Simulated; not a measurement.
Computed with DFT PBE, scalar-relativistic, plane waves, PAW. Settings: cutoff 420 eV, Γ-centred meshes spaced at most about 0.3 Å⁻¹, and about 0.25 Å⁻¹ or finer for metals (2π included), Gaussian smearing. No spin polarisation.

All energies are static (0 K, no zero-point motion).

Question: Order these relaxed structures of Mg3S2 by energy, lowest first, with the energy over the lowest of them.
A.

Space group R-3m:H (No. 166). a = 3.661 Å, b = 3.661 Å, c = 25.730 Å, α = 90.00°, β = 90.00°, γ = 120.00°
```csv
atom,site,symmetry,x,y,z
Mg,3a,-3m,0.0000,0.0000,0.0000
Mg,6c,3m,0.3333,0.6667,0.8820
S,6c,3m,0.6667,0.3333,0.7258
```

B.

Space group P6_3/mmc (No. 194). a = 3.695 Å, b = 3.695 Å, c = 17.736 Å, α = 90.00°, β = 90.00°, γ = 120.00°
```tsv
atom	site	symmetry	x	y	z
Mg	4f	3m.	0.3333	0.6667	0.8301
Mg	2a	-3m.	0.0000	0.0000	0.0000
S	4f	3m.	0.6667	0.3333	0.9144
```

C.

Space group I4/mmm (No. 139). a = 3.622 Å, b = 3.622 Å, c = 15.230 Å, α = 90.00°, β = 90.00°, γ = 90.00°
```json
{"atom": "Mg", "site": "2a", "symmetry": "4/mmm", "x": "0.0000", "y": "0.0000", "z": "0.0000"}
{"atom": "Mg", "site": "4e", "symmetry": "4mm", "x": "0.0000", "y": "0.0000", "z": "0.3461"}
{"atom": "S", "site": "4e", "symmetry": "4mm", "x": "0.0000", "y": "0.0000", "z": "0.1669"}
```

D.

Space group P-3m1 (No. 164). a = 4.147 Å, b = 4.147 Å, c = 9.743 Å, α = 90.00°, β = 90.00°, γ = 120.00°
```
atom  site  symmetry       x       y       z
  Mg    1a      -3m. 0.0000  0.0000  0.0000
  Mg    2d       3m. 0.3333  0.6667  0.6142
   S    2d       3m. 0.3333  0.6667  0.3474
```

Answer: A (0 meV/atom), B (47 meV/atom), C (117 meV/atom), D (220 meV/atom). Forms: A anti-tetradymite type, R-3m; B P6_3/mmc; C I4/mmm; D P-3m1. Counting S atoms around Mg (those within 1.25 times the shortest such distance or 1.15 times the sum of covalent radii, 1.27 where that leaves under three; the shortest distance is added where it exceeds 1.18 times the sum of covalent radii; a slash parts the counts of unlike sites): A has Mg 3/6; B has Mg 3/6; C has Mg 2/5; D has Mg 4/6 from 4.1 Å. All come from invented guesses.

Weakly bound directions are ill-defined at this level, which has no dispersion term (P-3m1), and this can change margins and order among such cells. Cells relaxed within their symmetry can be saddle points. Some candidate types were left out of the draw beforehand, so a known form may be missing.
